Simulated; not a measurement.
## LaCoO₃ (perovskite structure)

All numbers are calculated (PBEsol+U, U = 5.0 eV, J = 0.5 eV (Liechtenstein form) on Co d, fully localised double counting, collinear spin, scalar-relativistic, 420 eV, PAW set soft_2 (made for PBE), 5×5×5 mesh, Gaussian smearing of 0.05 eV) with a plane-wave PAW code.

```
La Co O
1.0
     3.82000    0.00000    0.00000
     0.00000    3.82000    0.00000
     0.00000    0.00000    3.82000
La Co O
1 1 3
Direct
  0.00000 0.00000 0.00000
  0.50000 0.50000 0.50000
  0.00000 0.50000 0.50000
  0.50000 0.50000 0.00000
  0.50000 0.00000 0.50000
```

A trial structure type, taken at the compound's measured volume; the real structure may differ from it.

Cell and atoms stay fixed. Atoms count from 1 in the text and from 0 in parts of the program's output.

Two runs on this cell converged from different starts. The ends of their outputs, energies left out (λ are the eigenvalues of a shell's occupation matrix):

Run A:

```
Magnetization: 0.0000 μB (23.0000 up, 23.0000 down)
Absolute magnetization: 0.0000 μB (∫|ρ↑−ρ↓|, with the PAW one-centre terms)
Per-site moments (μB) at R_I (Å): [(0.00000, 1.11422), (0.00000, 0.78788), (0.00000, 0.78788), (0.00000, 0.78788), (0.00000, 0.78788)]
Fermi energy:    12.860767 eV
--- Forces (eV/Å), atoms counted from 1 ---
  atom   1  La     0.00000000     0.00000000     0.00000000
  atom   2  Co     0.00000000     0.00000000     0.00000000
  atom   3  O      0.00000000     0.00000000     0.00000000
  atom   4  O      0.00000000     0.00000000     0.00000000
  atom   5  O      0.00000000     0.00000000     0.00000000
--- Stress (GPa, compression-positive) ---
       -8.095259       0.000000       0.000000
        0.000000      -8.095259       0.000000
        0.000000       0.000000      -8.095259
  P = ⅓ Tr σ = -8.0953 GPa (-80.953 kbar)
--- Löwdin populations: 5 sites ---
  site symbol       q [e]    m [muB]
     0     La     10.1392     0.0000
     1     Co     15.7735     0.0000
     2      O      6.6458     0.0000
     3      O      6.6458     0.0000
     4      O      6.6458     0.0000
--- Occupation matrices: 1 shell (run DFT+U table (all-electron-ortho-atomic); ε = 1.02e-4) ---
  Co1 d_3D up     Tr n = 3.6428  λ = 0.331 0.331 0.993 0.993 0.993
  Co1 d_3D dn     Tr n = 3.6428  λ = 0.331 0.331 0.993 0.993 0.993
```

Run B:

```
Magnetization: 0.0000 μB (23.0000 up, 23.0000 down)
Absolute magnetization: 0.8345 μB (∫|ρ↑−ρ↓|, with the PAW one-centre terms)
Per-site moments (μB) at R_I (Å): [(0.00000, 1.11422), (0.00000, 0.78788), (0.00000, 0.78788), (0.00000, 0.78788), (0.00000, 0.78788)]
Fermi energy:    12.972773 eV
--- Forces (eV/Å), atoms counted from 1 ---
  atom   1  La     0.00000000     0.00000000     0.00000000
  atom   2  Co     0.00000000     0.00000000     0.00000000
  atom   3  O      0.00000000     0.00000000     0.00000000
  atom   4  O      0.00000000     0.00000000     0.00000000
  atom   5  O      0.00000000     0.00000000     0.00000000
--- Stress (GPa, compression-positive) ---
       -5.772667       0.025080       0.025095
        0.025078      -5.772616      -0.025079
        0.025097      -0.025081      -5.772682
  P = ⅓ Tr σ = -5.7727 GPa (-57.727 kbar)
--- Löwdin populations: 5 sites ---
  site symbol       q [e]    m [muB]
     0     La     10.1432     0.0000
     1     Co     15.7262     0.0000
     2      O      6.6590     0.0000
     3      O      6.6590     0.0000
     4      O      6.6590     0.0000
--- Occupation matrices: 1 shell (run DFT+U table (all-electron-ortho-atomic); ε = 1.69e-4) ---
  Co1 d_3D up     Tr n = 3.6184  λ = 0.320 0.320 0.993 0.993 0.993
  Co1 d_3D dn     Tr n = 3.6184  λ = 0.320 0.320 0.993 0.993 0.993
```

Q: Which run lies higher in energy, by how much, and why?

A: Run A, by 9.7 meV/atom. Run A has 6 d electrons in filled orbitals, 0 of them unpaired, the low-spin filling (Hund's first rule gives 4 unpaired), a gap of 1.02 eV; run B has 6 d electrons in filled orbitals, 0 of them unpaired, the low-spin filling (Hund's first rule gives 4 unpaired), a gap of 1.15 eV, no net moment on any site and yet an absolute magnetisation of 0.8 μB: the two spins hold equal charge in differently shaped orbitals. Run A kept 48 symmetry operations, run B 2. Flag on run A: starting moments lost. Flag on run B: starting moments lost. Both fill the same number of orbitals in each spin, so they differ in which orbitals are filled. The Hubbard term of the energy is 1.94 eV per cell in run B and 2.08 eV in run A. Of the difference of 0.048 eV per cell, the Hubbard term gives 0.143 eV and all other terms -0.095 eV, so the Hubbard term alone decides the order: the other terms favour run A. The other terms are taken on each state's own density, so they aren't the result of a run without U.

With one Co ion in the cell, Co moments can't oppose each other.

In the lower state the fixed cell carries a pressure of -5.8 GPa (the cell is larger than this level of theory would relax to); relaxing would change energies and could change the order of close states.

Run A started from: ferromagnetic start, free, symmetry kept, no search, moments Co2 4.00 μB. Run B started from: ferromagnetic start, free, default search, moments Co2 4.00 μB. At this level the cell was started in 11 ways. Run B holds the lowest state found for this cell, which doesn't make it the ground state. Spin–orbit coupling is left out. U is one value of a scan, not fitted to this compound, so the states needn't resemble the real material's. Gaps are Kohn–Sham gaps over the k-mesh alone and may be smaller between its points.

Timing: 11 timed runs behind this (inputs of 5 atoms) needed 0.68 to 48 s of wall time each (median 1.3 s), on 4 threads of AMD EPYC 9R45 (Zen 5). Launch command: `dft run input.yaml --threads 4 --pin off --max-ram 6144MiB --backend cpu --events-out ev --progress --plain --runs-dir out`. The hosts were shared, and the program was a development build.
